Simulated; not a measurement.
Crystal: CoS2.

```
CELL_PARAMETERS angstrom
0.00000 2.85215 2.85215
2.85215 0.00000 2.85215
2.85215 2.85215 0.00000
ATOMIC_POSITIONS crystal
Co 0.00000 0.00000 0.00000
S 0.25000 0.25000 0.25000
S 0.75000 0.75000 0.75000
```

Measurements of this composition are mostly on another form, of space group No. 205.

Base run:

* Program: an electronic-structure code
* Functional: PBEsol
* Potentials or basis: built-in PAW
* Cutoff: 420 eV (not typed: the program's choice for these potentials)
* k mesh: 6 × 6 × 6
* Occupations: gaussian, width 0.05 eV
* Spin: collinear spin, ferromagnetic start
* Starting moments: [2.0, 0.0, 0.0] μB
* Hubbard terms: Co d U = 4 eV

Its results: pressure -0.9 GPa; site moments Co +2.06; S -0.16 μB.

Problem. The run is repeated on the same cell with these changes: moments at the start from [2.0, 0.0, 0.0] to [3.0, 0.0, 0.0]; fixed moment from none to 3 μB. What comes out?

Solution. Pressure 4.6 GPa; site moments Co +2.30; S +0.25 μB.

Caveats: the magnetic or orbital state may not be the lowest; a cell with one magnetic atom can't hold antiferromagnetic order, which such compounds often take; the PAW data sets come from PBE, with cores solved anew for the run's functional, which leaves a small shift of forces and pressure; the total moment is fixed, so each spin has its own Fermi level (some runs); the thresholds are loose for stress (some runs).

Of two timed runs behind this (PBEsol+U single point; inputs of 3 atoms), the shorter took 6.9 s of wall time and the longer 10 s, on 2 threads of Arm Neoverse V1. Launch command: `dft run input.yaml --threads 2 --pin off --max-ram 5632MiB --backend cpu --events-out ev --progress --plain --runs-dir out`. The hosts were shared, so the times are rough. The program was a development build.
